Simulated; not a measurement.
**Run, Ga3CuF**

Input file of the program:

```yaml
crystal:
  lattice:
    - [-0.030723, 3.809953, 0.00944]
    - [3.804734, -0.030723, -0.030288]
    - [1.925016, 1.877768, -4.777208]
  atoms:
    - { symbol: F, position: [0.10065, 0.154082, 0.729304] }
    - { symbol: Cu, position: [0.588719, 0.565546, 0.946153] }
    - { symbol: Ga, position: [0.840878, 0.380324, 0.247435] }
    - { symbol: Ga, position: [0.297665, 0.893148, 0.258259] }
    - { symbol: Ga, position: [0.729871, 0.76602, 0.477508] }
kpoints:
  mp_grid: { grid: [5, 5, 4], shift: [0.0, 0.0, 0.0] }
magnetization:
  spin_polarized: true
scf:
  occupations: { method: fermi_dirac }
  lower_state_search: "off"
  max_iter: 200
hamiltonian:
  pseudopotentials: { kind: paw }
  xc: pbe
  hubbard: { projectors: atomic, sites: [{ species: Cu, l: d, u_eff: 2.64 }] }
basis:
  ecutwfc: 420
  fft_grid_basis: typed
output:
  forces: true
  stress: true
  eigenvalues: true
  bader: true
  populations: true
  elf: true
  write_potential: true
  volumetric_format: npy
  dos:
    e_range: [-12, 8]
    de: 0.05
    projected: { site_lists: { Cu: [Cu], F: [F], Ga: [Ga] } }
checkpoint:
  read: saved_state
```

The run starts from an earlier solution of this cell. The state carries no moments; the state need not be the lowest.

Excerpt of what it printed:

```
Pseudopotentials: kind: paw
Pseudopotential: F, paw, valence charge 7, recommended cutoff 420 eV (normal), F.paw
Pseudopotential: Cu, paw, valence charge 19, recommended cutoff 420 eV (normal), Cu.paw
Pseudopotential: Ga, paw, valence charge 13, recommended cutoff 420 eV (normal), Ga.paw
Functional definition: PBE
  exchange = pbe_x(kappa = kappa, mu = beta*pi^2/3)
  correlation = pbe_c(beta = beta)
Crystal: 5 atoms, lattice volume = 69.089 Å³
Basis set: ecut = 420 eV, 1335 PW (Γ), exchange–correlation on 54×54×80 points (8 copies of the dense FFT grid, shifted against one another)
Bands: 39, of which v1, the nominal top of the filled ones, is band 33 counted from 1 (32 counted from 0)
Symmetry: 1 space group operations
Space group: P1 (ITA 1), of the structure as read, at distance tolerance 4.1e-5 Å
k-points: 51 of 100 (time reversal used)
Initial density: read from a saved state, or passed on in memory by an earlier SCF of this step, an earlier step, the calling program or the single point that the run made first
Functional: x = pbe(κ = 0.804, μ = 0.2195), c = pbe(β = 0.0667)
Magnetization: 0.0000 μB (32.5000 up, 32.5000 down)
Absolute magnetization: 0.0000 μB (∫|ρ↑−ρ↓|)
Spin contamination: 0.0000 ħ² per cell (⟨S²⟩ above its minimum at these occupations)
Per-site moments (μB) at R_I (Å): [(0.0, 1.0625), (0.0, 0.8666), (0.0, 0.8666), (0.0, 0.8410), (0.0, 0.8410)]
Free energy (F): -18777.3397 eV
Harris-Foulkes:  -18777.3397 eV  (|F-HF|=8.42e-9)
Internal energy: -18777.2833 eV  (E = F + TS)
E sigma→0 (E₀):  -18777.3115 eV
Entropy (-TS):   -0.0564 eV (-11.273 meV/atom)
Fermi energy:    11.1008 eV
--- Per-component energies (eV) ---
  E_band       = -532.1518
  E_kinetic    = 866.3995
  E_local      = -10923.0988  (includes V_loc(G=0)·N_el)
  E_nonlocal   = 1732.6982
  E_hartree    = 4968.4704
  E_xc         = -385.0472
  E_vxc        = -402.3003  (∫ρ·V_xc dr)
  E_hubbard    = 0.1901  (on-site DFT+U / exact-exchange correction)
  E_vhub       = -12.6258  (the Hubbard potential's part of the band-sum identity)
  E_paw        = -7817.4069  (= ΣΔE_a)
  E_vpaw       = -1730.1623  (= ΣTr[D̂ρ^β])
  E_aug_tail   = 0.0020  (compensation charges beyond the density's cutoff)
  E_ewald      = -7219.4907
  E_smearing   = -0.0564  (= −TS)
--- Forces (eV/Å), atoms counted from 1 ---
  atom   1  F     -0.1054    -0.0962    -0.3287
  atom   2  Cu     0.3095    -1.8848     1.6391
  atom   3  Ga     0.3925     1.8848     0.8429
  atom   4  Ga     0.1488     3.8905     3.3722
  atom   5  Ga    -0.7453    -3.7942    -5.5255
--- Stress (GPa, compression-positive) ---
       33.0847      -1.4718       0.6783
       -1.4718      44.2088      -0.8420
        0.6783      -0.8420      32.7900
  P = ⅓ Tr σ = 36.6945 GPa (366.945 kbar)
--- Löwdin populations: 5 sites ---
  site symbol       q [e]    m [muB]
     0      F      7.5554     0.0000
     1     Cu     18.2983     0.0000
     2     Ga     12.9243     0.0000
     3     Ga     12.8823     0.0000
     4     Ga     13.1324     0.0000
  spilling = 0.0032 (of n_electrons = 65.0000)
--- Bader charges: 5 sites ---
  site symbol  charge [e]  shift [e]    m [muB]
     0      F     -0.7607     0.0000     0.0000
     1     Cu     -0.0576     0.0026     0.0000
     2     Ga      0.3773     0.0015     0.0000
     3     Ga      0.3631     0.0003     0.0000
     4     Ga      0.0779     0.0008     0.0000
```

Total energies depend on the potentials used, so only differences within one code and one set of settings carry meaning.

Origin: a cell with a point defect, so it need not be a known compound. Caveats: the input typed no starting moments; an odd electron count with no moments left, so an order that this cell can't hold may lie lower; the k mesh is coarse if the cell is a metal; atoms or cell far from equilibrium.

Time and hardware: the run behind this (5 atoms in its input) took 3.9 min of wall time on one thread (processor not recorded). The program was a development build.
